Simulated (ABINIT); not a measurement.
The system is AgAu.

```
Ag Au
1.0
     0.00000    2.58378    2.58378
     2.58378    0.00000    2.58378
     2.58378    2.58378    0.00000
Ag Au
1 1
Direct
  0.50000 0.50000 0.50000
  0.00000 0.00000 0.00000
```

The cell was built by a generator and needn't be a form met in nature.

```yaml
Program: ABINIT 10.8.3 (patched build)
Task: single point
Functional: PBE
Potentials_or_basis: JTH PAW PBE v2.0
Cutoff: 544 eV
k_mesh: 9 × 9 × 9
Occupations: fermi-dirac, width 0.05 eV
Spin: no spin polarisation
```

On this cell: pressure 27.3 GPa; largest force zero by symmetry; band gap on the k mesh none (metal or under the smearing width).

The same run follows on a disturbed copy (atoms moved at random, drawn with an rms of 0.05 Å):

```xyz
2
Lattice="0.0000 2.5838 2.5838 2.5838 0.0000 2.5838 2.5838 2.5838 0.0000" Properties=species:S:1:pos:R:3 pbc="T T T"
Ag    2.5864    2.5671    2.5398
Au    0.0315    0.0802    0.0192
```

What does the disturbed cell give?

The energy (extrapolated to zero smearing) moves by +46.4 meV/atom; pressure 28.7 GPa; largest force 1.568 eV/Å; band gap on the k mesh none (metal or under the smearing width).

Forces in eV/Å, atoms in the order of the input:
```
Ag   0.364  1.290  0.814
Au  -0.364 -1.290 -0.814
```

Stress tensor (GPa, compression positive):
```
27.10 -0.38 -0.24
-0.38 30.51 -0.84
-0.24 -0.84 28.35
```

Caveats: the atomic spheres overlap; so large a pressure means that the cell lies far from this level's equilibrium, or that cutoff or potentials fall short (some runs).

Of two timed runs behind this (PBE single point; inputs of 2 atoms), the shorter took 41 s of wall time and the longer 8.2 min, on one thread of Arm Neoverse V1. Launch command: `abinit run.abi > log 2>&1`. The hosts were shared, so the times are rough.
